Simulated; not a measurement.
Energy ranking of TiGe8Mo3 structures

Computed with DFT PBE, scalar-relativistic, plane waves, PAW. All cells share a 420 eV cutoff and Γ-centred k meshes spaced at most about 0.3 Å⁻¹ (about 0.25 or finer for metals, 2π included). No spin polarisation.

Energies over the elements count from the elements' standard structures at the same level, with no fitted energy shifts.

All energies are static (0 K, no zero-point motion). Larger cells and other orderings weren't all tried, so the list isn't exhaustive. For metals, differences of a few meV/atom aren't resolved.

Invented guesses were relaxed alike, and ends that match in structure were merged. ΔE counts from the first row. Coordination counts Ge atoms around Mo and Ti (those within 1.25 times the shortest such distance or 1.15 times the sum of covalent radii, 1.27 where that leaves under three). The ends were matched against large subsets of the Crystallography Open Database and the Materials Project, so a missing match doesn't prove that a structure is unreported.

| # | reached from | type and space group | atoms | Å³/atom | coordination | ΔE (meV/atom) | gap on mesh (eV) | in databases |
| --- | --- | --- | --- | --- | --- | --- | --- | --- |
| 1 | Ti/Mo ordered on a cell of Ge2Mo | Pmmm (No. 47) | 12 | 15.6 | Ti 10, Mo 10 | 0 | 0.00 | no match |
| 2 | Ti/Mo ordered on a cell of Ge2Mo | C2/m (No. 12) | 12 | 15.6 | Ti 10, Mo 10 | 3 | 0.00 | no match |
| 3 | Ti/Mo ordered on a cell of Ge2Mo | P4/mmm (No. 123) | 12 | 15.6 | Ti 10, Mo 10 | 9 | 0.00 | no match |
| 4 | Ti/Mo ordered on a cell of TiGe2 | C222 (No. 21) | 12 | 15.7 | Ti 10, Mo 10 | 49 | 0.00 | no match |

The first two are tied within the noise. The first: Space group Pmmm (No. 47), orthorhombic, a = 3.335 Å, b = 6.696 Å, c = 8.367 Å. Around Ti lie 10 Ge at 2.74–2.84 Å, 2 Ti at 3.34 Å and 2 Mo at 3.35 Å; around Ge on a site of symmetry m lie 3 Mo at 2.72–2.82 Å, 5 Ge at 2.72–2.80 Å, 2 Ti at 2.74 Å and 4 Ge at 3.32–3.38 Å; Ge on a site of symmetry mm2 is surrounded by 5 Mo at 2.72–2.83 Å, 5 Ge at 2.72–2.77 Å and 4 Ge at 3.34–3.35 Å; Ge on a second site of symmetry mm2 is surrounded by 5 Ge at 2.68–2.80 Å, 4 Mo at 2.73 Å, 1 Ti at 2.84 Å and 4 Ge at 3.34–3.35 Å; Mo on a site of symmetry m2m has 10 Ge at 2.72–2.82 Å and 4 Mo at 3.32–3.38 Å; 1 more site not described. Its energy over the elements is −0.19 eV/atom. It lies below the elements, which doesn't yet make it stable against other compounds or structures. An observed structure of this formula, if there is one, may be missing.

```
Ti Ge Mo
1.0
     3.33526    0.00000    0.00000
     0.00000    6.69621    0.00000
     0.00000    0.00000    8.36742
Ti Ge Mo
1 8 3
Direct
  0.50000 0.50000 0.50000
  0.00000 0.75233 0.66249
  0.50000 0.00000 0.16229
  0.00000 0.24767 0.66249
  0.50000 0.50000 0.16033
  0.00000 0.75233 0.33751
  0.50000 0.00000 0.83771
  0.00000 0.24767 0.33751
  0.50000 0.50000 0.83967
  0.00000 0.75235 0.00000
  0.50000 0.00000 0.50000
  0.00000 0.24765 0.00000
```

The second: Space group C2/m (No. 12), monoclinic, a = 9.463 Å, b = 9.456 Å, c = 4.799 Å, β = 119.5°. Ti has 10 Ge at 2.73–2.81 Å and 4 Mo at 3.34 Å; around Ge on a site of symmetry 1 lie 5 Ge at 2.69–2.79 Å, 4 Mo at 2.71–2.83 Å, 1 Ti at 2.73 Å and 4 Ge at 3.33–3.36 Å; Ge on a site of symmetry m has 5 Ge at 2.71–2.78 Å, 4 Mo at 2.71–2.83 Å, 1 Ti at 2.73 Å and 4 Ge at 3.33–3.36 Å; Mo on a site of symmetry -1 has 10 Ge at 2.72–2.83 Å, 2 Mo at 3.34 Å and 2 Ti at 3.34 Å; 2 more sites not described. Counting Ge atoms around Mo and Ti, the first and the second both have Ti 10, Mo 10. Shaken at random and relaxed again, row 1 came back. Shaken at random and relaxed again, row 2 came back. Shaken at random and relaxed again, row 4 came back. Cells without such a test can be saddle points.

```xyz
12
Lattice="4.7316 -4.7280 0.0000 4.7316 4.7280 0.0000 -2.3640 0.0000 4.1758" Properties=species:S:1:pos:R:3 pbc="T T T"
Ti    0.0000    0.0000    0.0000
Ge    4.7311   -2.3545    1.3466
Ge    2.3776    0.0000    1.3496
Ge    4.7311    2.3545    1.3466
Ge    7.0839    0.0000    1.3621
Ge    2.3680   -2.3545    2.8292
Ge    0.0153    0.0000    2.8137
Ge    2.3680    2.3545    2.8292
Ge    4.7215    0.0000    2.8262
Mo    2.3658   -2.3640    0.0000
Mo    2.3658    2.3640    0.0000
Mo    4.7316    0.0000    0.0000
```
